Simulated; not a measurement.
# GeF2: one crystal by all-electron and frozen-core methods

Does the method matter for GeF2? The same cell, functional and mesh are run with all-electron LAPW, PAW with frozen cores and all-electron PAW on datasets made for the crystal. The cell is first relaxed from a guess with PAW; it needn't be the stable phase of this composition.

Computed with an electronic-structure code (DFT PBE, scalar-relativistic, unless a step's input says otherwise).

### 1 The starting structure

Symmetry: Fm-3m, No. 225, cubic system. Conventional cell: a = 5.111 Å, b = 5.111 Å, c = 5.111 Å, α = 90.00°, β = 90.00°, γ = 90.00°. Ge (site symmetry m-3m) is surrounded by 8 F at 2.21 Å. F (site symmetry -43m) has 4 Ge at 2.21 Å as nearest neighbours.

Coordinates:

```xyz
3
Lattice="0.0000 2.5553 2.5553 2.5553 0.0000 2.5553 2.5553 2.5553 0.0000" Properties=species:S:1:pos:R:3 pbc="T T T"
Ge    0.0000    0.0000    0.0000
F     1.2777    1.2777    1.2777
F     3.8330    3.8330    3.8330
```

Atoms are numbered in the order of the input: Ge1, F2, F3.

### 2 Cell and atoms relaxed first

Contents of input.yaml:

```yaml
crystal:
  lattice:
    - [0.0, 2.5553258337, 2.5553258337]
    - [2.5553258337, 0.0, 2.5553258337]
    - [2.5553258337, 2.5553258337, 0.0]
  atoms:
    - { symbol: Ge, position: [0.0, 0.0, 0.0] }
    - { symbol: F, position: [0.25, 0.25, 0.25] }
    - { symbol: F, position: [0.75, 0.75, 0.75] }
kpoints:
  mp_grid: { grid: [11, 11, 11] }
scf:
  occupations: { method: fermi_dirac, width: 0.03 }
hamiltonian:
  xc: pbe
  pseudopotentials: { kind: paw }
output:
  forces: true
  stress: true
  write_density: true
  write_potential: true
  elf: true
  volumetric_format: npy
relax:
  f_tol: 0.005
  max_steps: 80
  cell: {}
```

Run with:

```console
dft run input.yaml --threads 1 --pin off --max-ram 3072MiB --backend cpu --events-out ev --progress --plain --runs-dir out
```

Log:

```text
Engine: dft
Pseudopotentials: kind: paw
Pseudopotential: Ge, paw, valence charge 14, recommended cutoff 420 eV (normal)
Pseudopotential: F, paw, valence charge 7, recommended cutoff 420 eV (normal)
Functional definition: PBE
  parameter kappa = 0.804
  parameter beta = 0.06672455060314922
  exchange = pbe_x(kappa = kappa, mu = beta*pi^2/3)
  correlation = pbe_c(beta = beta)
Crystal: 3 atoms, lattice volume = 33.371 Å³
Basis set: ecut = 420 eV, 645 PW (Γ), exchange–correlation on 50×50×50 points (8 copies of the dense FFT grid, shifted against one another)
Bands: 18, of which v1, the nominal top of the filled ones, is band 14 counted from 1 (13 counted from 0)
Symmetry: 48 space group operations
Space group: Fm-3m (ITA 225), of the structure as read, at distance tolerance 3.2e-5 Å
k-points: 56 of 1331
Non-local potential: Ge, projectors of the file, l = 0: 2, l = 1: 2, l = 2: 3, l = 3: 1
Non-local potential: F, projectors of the file, l = 0: 2, l = 1: 2, l = 2: 1
PAW form: soft (Blöchl's): semilocal exchange-correlation on the pseudo side does not see the compensation charge
PAW one-centre angular grid: Ge, 590 points (default); XC on 64 Gauss nodes
PAW one-centre angular grid: F, 110 points (default); XC on 64 Gauss nodes
Initial density: superposition of atomic densities (neutral atoms: chi_scale 0, normalization atom), corrected by the library's trained network
Initial wavefunctions: pseudopotential atomic-orbital guess
Functional: x = pbe(κ = 0.804, μ = 0.2195149727645171), c = pbe(β = 0.06672455060314922)
SCF iter   1: F=—  HF=-5911.082916 eV  |F-HF|=—  |Δ(HF+E_count)|=         —  Δρ=3.28e-3  dr2=3.09e-3  ethr=1.77e-3  ⟨swp⟩=5.5  Hψ=4485  notcnv=0
preconditioner: auto → none  [insulator: Δε(μ)=3.569 eV  Ē_g=21.628 eV  σ=0.030 eV  W_gap=1.00  n_scr=14 (ndim 8)  ℏωp=34.0 eV  f_vac=0.095  D(μ)=0.00/eV (n_scr^D=0)  ε∞_Penn≈3.5]
SCF iter   2: F=—  HF=-5911.082320 eV  |F-HF|=—  |Δ(HF+E_count)|=   5.96e-4  Δρ=2.28e-3  dr2=9.00e-4  ethr=1.10e-5  ⟨swp⟩=2.0  Hψ=2072  notcnv=0
SCF iter   3: F=—  HF=-5911.082317 eV  |F-HF|=—  |Δ(HF+E_count)|=   2.65e-6  Δρ=7.59e-4  dr2=1.02e-4  ethr=3.22e-6  ⟨swp⟩=2.0  Hψ=1428  notcnv=0
SCF iter   4: F=—  HF=-5911.082444 eV  |F-HF|=—  |Δ(HF+E_count)|=   1.27e-4  Δρ=1.94e-4  dr2=6.54e-6  ethr=3.63e-7  ⟨swp⟩=2.0  Hψ=1527  notcnv=0
SCF iter   5: F=—  HF=-5911.082481 eV  |F-HF|=—  |Δ(HF+E_count)|=   3.68e-5  Δρ=3.28e-5  dr2=1.40e-7  ethr=2.34e-8  ⟨swp⟩=2.1  Hψ=1634  notcnv=0
SCF iter   6: F=-5911.082481 eV  HF=-5911.082481 eV  |F-HF|=8.80e-9  |Δ(HF+E_count)|=   1.94e-7  Δρ=4.26e-6  dr2=2.70e-9  ethr=3.57e-10  ⟨swp⟩=7.0  Hψ=5772  notcnv=0
SCF 1 converged in 6 iterations: F = -5911.082481 eV  dr2 = 2.70e-9
relax step   1: F+E_penalty+E_count = -5911.08248143 eV  Δ(F+E_penalty+E_count) = +0.000e0 eV  max|allowed force component| = 1.079e-17 eV/Å  Δτ_max = 0.0000 Å  P = +34.497 GPa  Ω = 33.371 Å³  (6 SCF iters, dr2 threshold 1.00e-7 eV, accepted)
Crystal: 3 atoms, lattice volume = 38.493 Å³
Basis set: ecut = 420 eV, 749 PW (Γ), exchange–correlation on 50×50×50 points (8 copies of the dense FFT grid, shifted against one another)
Initial density: handed on by an earlier stage of this run
Initial wavefunctions: those handed on with the density
iter 1 solved again at ethr=3.80e-4 eV; its pass at ethr=3.10e-3 eV (dr2=1.06e-1 eV) is discarded
SCF iter   1: F=—  HF=-5911.751455 eV  |F-HF|=—  |Δ(HF+E_count)|=         —  Δρ=1.28e-2  dr2=1.05e-1  ethr=3.80e-4  ⟨swp⟩=1.0  Hψ=5945  notcnv=0
preconditioner: auto → none  [insulator: Δε(μ)=3.860 eV  Ē_g=20.561 eV  σ=0.030 eV  W_gap=1.00  n_scr=14 (ndim 8)  ℏωp=31.7 eV  f_vac=0.128  D(μ)=0.00/eV (n_scr^D=0)  ε∞_Penn≈3.4]
SCF iter   2: F=—  HF=-5911.708672 eV  |F-HF|=—  |Δ(HF+E_count)|=   4.28e-2  Δρ=9.38e-3  dr2=1.81e-2  ethr=3.76e-4  ⟨swp⟩=2.9  Hψ=2092  notcnv=0
SCF iter   3: F=—  HF=-5911.703848 eV  |F-HF|=—  |Δ(HF+E_count)|=   4.82e-3  Δρ=3.72e-3  dr2=5.21e-3  ethr=6.45e-5  ⟨swp⟩=2.0  Hψ=2189  notcnv=0
SCF iter   4: F=—  HF=-5911.702418 eV  |F-HF|=—  |Δ(HF+E_count)|=   1.43e-3  Δρ=6.00e-4  dr2=9.85e-5  ethr=1.86e-5  ⟨swp⟩=2.2  Hψ=1564  notcnv=0
SCF iter   5: F=—  HF=-5911.702409 eV  |F-HF|=—  |Δ(HF+E_count)|=   8.96e-6  Δρ=1.95e-4  dr2=7.07e-6  ethr=3.52e-7  ⟨swp⟩=3.0  Hψ=1778  notcnv=0
SCF iter   6: F=-5911.702421 eV  HF=-5911.702421 eV  |F-HF|=2.63e-7  |Δ(HF+E_count)|=   1.15e-5  Δρ=2.58e-5  dr2=9.82e-8  ethr=1.07e-9  ⟨swp⟩=6.0  Hψ=6543  notcnv=0
SCF 2 converged in 6 iterations: F = -5911.702421 eV  dr2 = 9.82e-8
relax step   2: F+E_penalty+E_count = -5911.70242060 eV  Δ(F+E_penalty+E_count) = -6.199e-1 eV  max|allowed force component| = 5.551e-17 eV/Å  Δτ_max = 0.0000 Å  P = +7.975 GPa  Ω = 38.493 Å³  energy of the carried Pulay correction = -2.066e-2 eV  (6 SCF iters, dr2 threshold 3.00e-7 eV, accepted)
Crystal: 3 atoms, lattice volume = 40.353 Å³
iter 1 solved again at ethr=4.15e-5 eV; its pass at ethr=3.10e-3 eV (dr2=1.16e-2 eV) is discarded
SCF iter   1: F=—  HF=-5911.752524 eV  |F-HF|=—  |Δ(HF+E_count)|=         —  Δρ=4.23e-3  dr2=1.14e-2  ethr=4.15e-5  ⟨swp⟩=1.0  Hψ=5604  notcnv=0
preconditioner: auto → none  [insulator: Δε(μ)=3.866 eV  Ē_g=20.392 eV  σ=0.030 eV  W_gap=1.00  n_scr=14 (ndim 8)  ℏωp=30.9 eV  f_vac=0.123  D(μ)=0.00/eV (n_scr^D=0)  ε∞_Penn≈3.3]
SCF iter   2: F=—  HF=-5911.748299 eV  |F-HF|=—  |Δ(HF+E_count)|=   4.22e-3  Δρ=3.40e-3  dr2=2.30e-3  ethr=4.08e-5  ⟨swp⟩=2.0  Hψ=2016  notcnv=0
SCF iter   3: F=—  HF=-5911.747717 eV  |F-HF|=—  |Δ(HF+E_count)|=   5.83e-4  Δρ=1.22e-3  dr2=5.98e-4  ethr=8.20e-6  ⟨swp⟩=2.0  Hψ=1700  notcnv=0
SCF iter   4: F=—  HF=-5911.747557 eV  |F-HF|=—  |Δ(HF+E_count)|=   1.59e-4  Δρ=1.86e-4  dr2=8.09e-6  ethr=2.14e-6  ⟨swp⟩=2.1  Hψ=1287  notcnv=0
SCF iter   5: F=—  HF=-5911.747495 eV  |F-HF|=—  |Δ(HF+E_count)|=   6.26e-5  Δρ=7.10e-5  dr2=8.84e-7  ethr=2.89e-8  ⟨swp⟩=2.2  Hψ=1498  notcnv=0
SCF iter   6: F=-5911.747496 eV  HF=-5911.747496 eV  |F-HF|=4.92e-10  |Δ(HF+E_count)|=   1.43e-6  Δρ=2.16e-6  dr2=1.50e-9  ethr=1.07e-9  ⟨swp⟩=8.1  Hψ=5865  notcnv=0
SCF 3 converged in 6 iterations: F = -5911.747496 eV  dr2 = 1.50e-9
relax step   3: F+E_penalty+E_count = -5911.74749618 eV  Δ(F+E_penalty+E_count) = -4.508e-2 eV  max|allowed force component| = 3.161e-17 eV/Å  Δτ_max = 0.0000 Å  P = +1.130 GPa  Ω = 40.353 Å³  energy of the carried Pulay correction = -2.746e-2 eV  (6 SCF iters, dr2 threshold 3.00e-7 eV, accepted)
[... from here on, the SCF cycles and remarks between the steps are left out ...]
relax step   4: F+E_penalty+E_count = -5911.74741499 eV  Δ(F+E_penalty+E_count) = +8.119e-5 eV  max|allowed force component| = 3.007e-17 eV/Å  Δτ_max = 0.0000 Å  P = -0.063 GPa  Ω = 40.705 Å³  energy of the carried Pulay correction = -2.871e-2 eV  (4 SCF iters, dr2 threshold 3.00e-7 eV, accepted)
relax step   5: F+E_penalty+E_count = -5911.74748469 eV  Δ(F+E_penalty+E_count) = -6.970e-5 eV  max|allowed force component| = 2.930e-17 eV/Å  Δτ_max = 0.0000 Å  P = -0.000 GPa  Ω = 40.686 Å³  energy of the carried Pulay correction = -2.864e-2 eV  (4 SCF iters, dr2 threshold 9.85e-9 eV, accepted)
relax step   6: F+E_penalty+E_count = -5911.85261439 eV  Δ(F+E_penalty+E_count) = -1.051e-1 eV  max|allowed force component| = 2.005e-17 eV/Å  Δτ_max = 0.0000 Å  P = +4.070 GPa  Ω = 40.686 Å³  stress off target by 4.07e0 GPa  SCF on the basis re-selected at this cell (its energy is not comparable with the rows above)  (8 SCF iters)
relax step   7: F+E_penalty+E_count = -5911.86743015 eV  Δ(F+E_penalty+E_count) = -1.482e-2 eV  max|allowed force component| = 4.318e-17 eV/Å  Δτ_max = 0.0000 Å  P = +1.137 GPa  Ω = 41.938 Å³  energy of the carried Pulay correction = -5.238e-3 eV  (6 SCF iters, dr2 threshold 3.00e-7 eV, accepted)
relax step   8: F+E_penalty+E_count = -5911.86655844 eV  Δ(F+E_penalty+E_count) = +8.717e-4 eV  max|allowed force component| = 4.857e-17 eV/Å  Δτ_max = 0.0000 Å  P = -0.011 GPa  Ω = 42.485 Å³  energy of the carried Pulay correction = -8.008e-3 eV  (5 SCF iters, dr2 threshold 3.00e-7 eV, accepted)
relax step   9: F+E_penalty+E_count = -5911.87506558 eV  Δ(F+E_penalty+E_count) = -8.507e-3 eV  max|allowed force component| = 4.934e-17 eV/Å  Δτ_max = 0.0000 Å  P = +0.085 GPa  Ω = 42.485 Å³  stress off target by 8.53e-2 GPa  SCF on the basis re-selected at this cell (its energy is not comparable with the rows above)  (7 SCF iters)
relax step  10: F+E_penalty+E_count = -5911.87493247 eV  Δ(F+E_penalty+E_count) = +1.331e-4 eV  max|allowed force component| = 2.776e-17 eV/Å  Δτ_max = 0.0000 Å  P = +0.003 GPa  Ω = 42.526 Å³  energy of the carried Pulay correction = -1.444e-4 eV  (5 SCF iters, dr2 threshold 1.82e-8 eV, accepted)
iter 1 solved again at ethr=4.70e-9 eV; its pass at ethr=3.10e-3 eV (dr2=1.32e-6 eV) is discarded
SCF iter   1: F=—  HF=-5911.875073 eV  |F-HF|=—  |Δ(HF+E_count)|=         —  Δρ=9.80e-6  dr2=7.39e-9  ethr=4.70e-9  ⟨swp⟩=4.0  Hψ=7927  notcnv=0
preconditioner: auto → none  [insulator: Δε(μ)=3.826 eV  Ē_g=20.132 eV  σ=0.030 eV  W_gap=1.00  n_scr=14 (ndim 8)  ℏωp=30.1 eV  f_vac=0.121  D(μ)=0.00/eV (n_scr^D=0)  ε∞_Penn≈3.2]
SCF iter   2: F=—  HF=-5911.875078 eV  |F-HF|=—  |Δ(HF+E_count)|=   5.16e-6  Δρ=4.32e-6  dr2=3.54e-9  ethr=2.64e-11  ⟨swp⟩=2.0  Hψ=1792  notcnv=0
SCF iter   3: F=—  HF=-5911.875078 eV  |F-HF|=—  |Δ(HF+E_count)|=  9.40e-10  Δρ=2.71e-6  dr2=7.95e-10  ethr=1.26e-11  ⟨swp⟩=2.0  Hψ=1416  notcnv=0
SCF iter   4: F=-5911.875078 eV  HF=-5911.875078 eV  |F-HF|=1.82e-12  |Δ(HF+E_count)|=  3.08e-10  Δρ=2.54e-7  dr2=1.01e-11  ethr=1.00e-12  ⟨swp⟩=4.0  Hψ=4693  notcnv=0
SCF 11 converged in 4 iterations: F = -5911.875078 eV  dr2 = 1.01e-11
relax step  11: F+E_penalty+E_count = -5911.87507795 eV  Δ(F+E_penalty+E_count) = -1.455e-4 eV  max|allowed force component| = 2.467e-17 eV/Å  Δτ_max = 0.0000 Å  P = +0.005 GPa  Ω = 42.526 Å³  stress off target by 4.57e-3 GPa  SCF on the basis re-selected at this cell (its energy is not comparable with the rows above)  (4 SCF iters)
basis re-selected at this cell: Δ(F+E_penalty+E_count) = -1.455e-4 eV, ΔP = +0.002 GPa vs the last step (what re-selecting the basis moved, of the pressure what is left beyond the Pulay correction that the steps carried, after the strain that the cell walked since its last selection, with what the two solves' SCF thresholds leave and, on support functions, any second-order correction that the steps lacked; it is no measure of the basis error at this ecutwfc). This SCF's stress stands 4.57e-3 GPa from its target on what of the cell is left free (relax.cell.stress_tol is 5.00e-2 GPa) and its largest allowed force component is 2.47e-17 eV/Å (relax.f_tol is 5.00e-3 eV/Å): within both
SCF converged after 4 iterations
Free energy (F): -5911.875078 eV
Harris-Foulkes:  -5911.875078 eV  (|F-HF|=1.82e-12)
Internal energy: -5911.875078 eV  (E = F + TS)
E sigma→0 (E₀):  -5911.875078 eV
Fermi energy:    6.237238 eV
--- Per-component energies (eV) ---
  E_band       = -242.684540
  E_kinetic    = 518.850449
  E_local      = -3463.259464  (includes V_loc(G=0)·N_el)
  E_nonlocal   = 556.900864
  E_hartree    = 1419.515141
  E_xc         = -234.181438
  E_vxc        = -267.312233  (∫ρ·V_xc dr)
  E_paw        = -2410.888279  (= ΣΔE_a)
  E_vpaw       = -426.898459  (= ΣTr[D̂ρ^β])
  E_aug_tail   = 0.003918  (compensation charges beyond the density's cutoff)
  E_ewald      = -2298.816268
  E_smearing   = -0.000000  (= −TS)
  E_closure    = -0.000000  (closes the sum)
  Σ components = -5911.875078   (vs F -5911.875078, Δ=0.00e0)
--- Forces (eV/Å), atoms counted from 1 ---
  atom   1  Ge     0.00000000    -0.00000000     0.00000000
  atom   2  F     -0.00000000    -0.00000000     0.00000000
  atom   3  F     -0.00000000     0.00000000    -0.00000000
  max |Σ_I F_I| component: 2.78e-17 eV/Å
--- Stress (GPa, compression-positive) ---
        0.004566      -0.000000      -0.000000
       -0.000000       0.004566      -0.000000
       -0.000000      -0.000000       0.004566
  P = ⅓ Tr σ = 0.0046 GPa (0.046 kbar)
--- Band table (eV; the first three rows and the last of 56) ---
  k-point 0: bands = ["-19.0186", "-19.0186", "-19.0186", "-19.0175", "-19.0175", "-17.5835", "-16.6010", "-0.2362", "0.9142", "0.9142", "0.9142", "1.9034", "1.9034", "1.9034", "9.8041", "9.8041", "9.8041", "15.5592"]
  k-point 1: bands = ["-19.0226", "-19.0183", "-19.0183", "-19.0174", "-19.0174", "-17.5594", "-16.6110", "-0.4916", "0.8599", "0.9117", "0.9117", "1.8708", "1.8708", "2.2370", "9.6577", "9.8812", "9.8812", "15.9275"]
  k-point 2: bands = ["-19.0338", "-19.0184", "-19.0184", "-19.0162", "-19.0162", "-17.4886", "-16.6438", "-1.0073", "0.7848", "0.9089", "0.9089", "1.7801", "1.7801", "2.8838", "9.3798", "10.0904", "10.0904", "16.7443"]
  k-point 55: bands = ["-19.0593", "-19.0483", "-19.0192", "-19.0160", "-19.0093", "-16.9816", "-16.9377", "-2.7516", "-0.4113", "0.7414", "1.1064", "2.3715", "2.4453", "4.2458", "9.5873", "9.9769", "11.3126", "14.1186"]
--- Relaxed structure (8 steps of the walk, 8 accepted, 3 SCFs on fresh bases) ---
  F+E_penalty+E_count = -5911.87507795 eV   max|allowed force component| = 2.467e-17 eV/Å   (the final SCF, on the basis selected at the relaxed cell)
  cell:  # Å, volume = 42.5257 Å³
    - [-1.3152429071078509e-33, 2.7703871396831206, 2.7703871396831206]
    - [2.7703871396831206, -2.5094707250844012e-33, 2.7703871396831206]
    - [2.7703871396831206, 2.7703871396831206, 1.028628229140797e-33]
  atoms:
    - { symbol: Ge, position: [1.0883234808783386e-33, -9.672550788064488e-34, -8.173998099895546e-34] }
    - { symbol: F, position: [0.25, 0.25, 0.25] }
    - { symbol: F, position: [0.7500000000000001, 0.7500000000000001, 0.7500000000000001] }
```

Run time: 18 s. Hardware: 1 thread, shared host.

Step by step:

```
step  E - E(step 1) (eV/cell)  largest force component (eV/Å)  pressure (GPa)  volume (Å³)
   1                   0.0000                          0.0000           34.50        33.37
   2                  -0.6199                          0.0000            7.97        38.49
   3                  -0.6650                          0.0000            1.13        40.35
   4                  -0.6649                          0.0000           -0.06        40.70
   5                  -0.6650                          0.0000            0.00        40.69
   6                  -0.7701                          0.0000            4.07        40.69
   7                  -0.7849                          0.0000            1.14        41.94
   8                  -0.7841                          0.0000           -0.01        42.48
   9                  -0.7926                          0.0000            0.09        42.48
  10                  -0.7925                          0.0000            0.00        42.53
  11                  -0.7926                          0.0000            0.00        42.53
```

Step 1 is the start. Steps 6, 9, 11 each repeat the geometry before them on a plane-wave basis chosen anew, so the energy can jump there without any move. The walk judges its steps with a correction for the finite basis (Pulay term) that this column leaves out, so accepted steps can climb here and lower ones be refused.

Lengths and angles in the start's conventional setting:

|  | before | after | change |
| --- | --- | --- | --- |
| a (Å) | 5.111 | 5.541 | +8.4 % |
| b (Å) | 5.111 | 5.541 | +8.4 % |
| c (Å) | 5.111 | 5.541 | +8.4 % |
| volume (Å³/atom) | 11.12 | 14.18 | +27.4 % |
| shortest distance (Å) | 2.213 | 2.399 | +8.4 % |
| space group (0.01 Å) | Fm-3m | Fm-3m | same |

The run keeps the 48 symmetry operations of the start, so it could not have lowered the symmetry.

(Part 1 of 2 ends here.)
